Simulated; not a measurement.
## YSi2Ir2: the change of energy above given cell and pressure with volume ratio

Plane-wave density functional theory, PAW datasets, Gaussian smearing 0.05 eV: equation of state, the given cell scaled in volume with shape and atoms relaxed at each volume. The results are calculated, by an electronic-structure code.

The cell before it is scaled or strained (space group I4/mmm, No. 139):
```
CELL_PARAMETERS angstrom
-2.04040 2.04040 4.98750
2.04040 -2.04040 4.98750
2.04040 2.04040 -4.98750
ATOMIC_POSITIONS crystal
Y 0.00000 0.00000 0.00000
Ir 0.75000 0.25000 0.50000
Ir 0.25000 0.75000 0.50000
Si 0.37840 0.37840 0.00000
Si 0.62160 0.62160 0.00000
```

Settings of every row: paw set soft_2; functional PBE; spin treatment none; moment partition spheres; spin axis none; wave cutoff 420 eV; k mesh 10x10x10; symmetry use detected.

Atom hubbard u: 0 on all atoms.

Limits: no spin-orbit coupling, which can matter with elements this heavy.

| row | volume ratio | V (Å³/atom) | energy above given cell (meV per atom) | pressure (GPa) |
| --- | --- | --- | --- | --- |
| 1 | 0.945 | 15.698 | 30.91 | 11.392 |
| 2 | 0.96 | 15.947 | 15.92 | 7.93 |
| 3 | 0.98 | 16.279 | 3.86 | 3.751 |
| 4 | 1 | 16.612 | 0 | 0.021 |
| 5 | 1.02 | 16.944 | 3.44 | -3.278 |
| 6 | 1.04 | 17.276 | ? | ? |
| 7 | 1.07 | 17.774 | 38.57 | -9.955 |
| 8 | 1.1 | 18.273 | 74.5 | -13.037 |

Question: what energy above given cell and pressure should row 6 give?

Worked fit of energy above given cell. Take u = (V_r/V)^(2/3) − 1 with V_r = 16.612 Å³ an atom, which is twice the finite (Eulerian) strain; such expansions in the strain, on which the Birch-Murnaghan equation of state is built, carry the rest volume and the bulk modulus. The shown rows have u = 0.03845, 0.02761, 0.01359, 0, -0.01311, -0.04407, -0.06156. Least squares give energy above given cell = 0.016 + 2.9 × u + 20400.9 × u² + 11308 × u³ meV per atom; a parabola predicts inner rows, each left out in turn, worse (root mean square 0.37 against 0.049 meV per atom). The rows lie off it by -0.02, 0.03, 0.01, -0.02, -0.02, 0.03, -0.01, a smooth pattern that one more power would take up: the form is only approximate. Its lowest point lies at u = -0.0001, or V = 16.61 Å³ an atom, and the curvature there gives the bulk modulus with shape and atoms relaxed, B = (4/9)(1 + u)² E″(u)/V = 175 GPa. The withheld row has u = -0.02579, so the fit gives 0.016 + 2.9 × (-0.02579) + 20400.9 × (-0.02579)² + 11308 × (-0.02579)³ = 13.32 meV per atom.

The calculation gave 13.31 meV per atom. The fit lies 0.01 meV per atom (0.013 % of the column's range) above it, one unit of the last digit.

Worked fit of pressure. Take u = (V_r/V)^(2/3) − 1 with V_r = 16.612 Å³ an atom, which is twice the finite (Eulerian) strain; such expansions in the strain, on which the Birch-Murnaghan equation of state is built, carry the rest volume and the bulk modulus. The shown rows have u = 0.03845, 0.02761, 0.01359, 0, -0.01311, -0.04407, -0.06156. Least squares give pressure = 0.0224 + 262.933 × u + 841.68 × u² + 272.2 × u³ GPa; a parabola predicts inner rows, each left out in turn, worse (root mean square 0.0094 against 0.0031 GPa). The rows lie off it by 0.000, 0.001, -0.001, -0.001, 0.003, -0.001, 0.001. The pressure vanishes at u = -0.0001, or V = 16.61 Å³ an atom, and there the bulk modulus with shape and atoms relaxed is B = −V dP/dV = (2/3)(1 + u) dP/du = 175 GPa. The withheld row has u = -0.02579, so the fit gives 0.0224 + 262.933 × (-0.02579) + 841.68 × (-0.02579)² + 272.2 × (-0.02579)³ = -6.203 GPa.

The calculation gave -6.193 GPa. The fit lies 0.010 GPa (0.041 % of the column's range) below it; its largest miss of a shown row is 0.003 GPa.

Wall time of the runs with 5 atoms in the input, where recorded: PBE fixed-volume relaxation (7 runs), 21 to 24 s each; PBE single point, 31 s. They ran on 4 threads of Arm Neoverse V2. Launch command: `dft run input.yaml --threads 4 --pin off --max-ram 7168MiB --backend cpu --events-out ev --progress --plain --runs-dir out`. The times give a sense of scale, and aren't a controlled comparison. The hosts were shared, so the times are rough. The program was a development build.
